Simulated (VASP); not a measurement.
Input of a VASP 6.6.1 run:

The input INCAR:

```
PREC = Accurate
ENCUT = 520
EDIFF = 1E-7
ISMEAR = 0
SIGMA = 0.02
LREAL = False
LASPH = True
NELM = 80
ALGO = Fast
ISIF = 2
LWAVE = False
LCHARG = True
LVHAR = True
```

KPOINTS

```
Automatic mesh
0
Gamma
  7 5 7
```

Contents of POSCAR:

```
InAs                                    
1.0
    4.3459368256      0.0000000000      0.0000000000
    0.0000000000      6.1460828000      0.0000000000
    0.0000000000      0.0000000000      4.2103611007
  In              As            
     2     2
Direct
     0.0000000000000000    0.9974232985648983    0.0000000000000000
     0.5000000000000000    0.4974232985648984    0.5000000000000000
     0.0000000000000000    0.2525767014351016    0.5000000000000000
     0.5000000000000000    0.7525767014351017    0.0000000000000000
```

Potentials or basis: VASP PAW LDA potentials, release 64 (In_d, As).

The run is started by

```console
$ cat potpaw_LDA.64/In_d/POTCAR potpaw_LDA.64/As/POTCAR > POTCAR
$ mpirun -np 1 vasp_std > vasp.out
```

Problem. What does it give for the band gap on the k mesh?

Solution. 0.07 eV.

Problem. Predict the pressure.

Solution. -1.4 GPa.

Stress tensor (GPa, compression positive):
```
-2.34  0.00  0.00
 0.00 -1.85  0.00
 0.00  0.00 -0.01
```

Caveat: spin-orbit coupling is left out, which moves the levels of the heavy elements; an odd mesh through Γ misses points on the zone boundary, where band edges often lie. As with any semilocal functional, this LDA gap is likely too small.

Run time: the VASP run behind this (4 atoms in its input) took 61 s (wall time) on one MPI rank of Intel Xeon 6975P-C (Granite Rapids). The host was shared with other jobs.
